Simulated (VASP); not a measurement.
Input of a VASP 6.6.1 run:

Contents of INCAR:

```
PREC = Accurate ; ENCUT = 520
EDIFF = 1E-7 ; ISMEAR = 0
SIGMA = 0.1 ; LREAL = False
LASPH = True ; NELM = 100
ALGO = Normal ; ISIF = 2
LWAVE = False ; LCHARG = False
GGA = PE ; NBANDS = 32
```

The input KPOINTS:

```
regular mesh
0
Gamma
  4 4 4
```

POSCAR

```
Sn3O
1.0
    0.0000000000      3.5046254258      3.5046254258
    3.5046254258      0.0000000000      3.5046254258
    3.5046254258      3.5046254258      0.0000000000
Sn O
3 1
Direct
    0.5000000000      0.5000000000      0.5000000000
    0.2500000000      0.2500000000      0.2500000000
    0.7500000000      0.7500000000      0.7500000000
    0.0000000000      0.0000000000      0.0000000000
```

Potentials or basis: VASP PAW PBE potentials, release 64 (Sn_d, O).

Command:

```bash
$ cat potpaw_PBE.64/Sn_d/POTCAR potpaw_PBE.64/O/POTCAR > POTCAR
$ mpirun -np 1 vasp_std > vasp.out
```

Problem. Predict the band gap on the k mesh.

Solution. None (metal or under the smearing width).

Problem. Estimate the pressure.

Solution. -0.2 GPa.

Caveat: the k mesh is coarse (spacing up to 0.39 Å⁻¹), so the values aren't converged.

Run time: the PBE single point behind this (4 atoms in its input) needed 19 s of wall time on one MPI rank of Intel Xeon 6975P-C (Granite Rapids). The host was shared, so the time is rough.
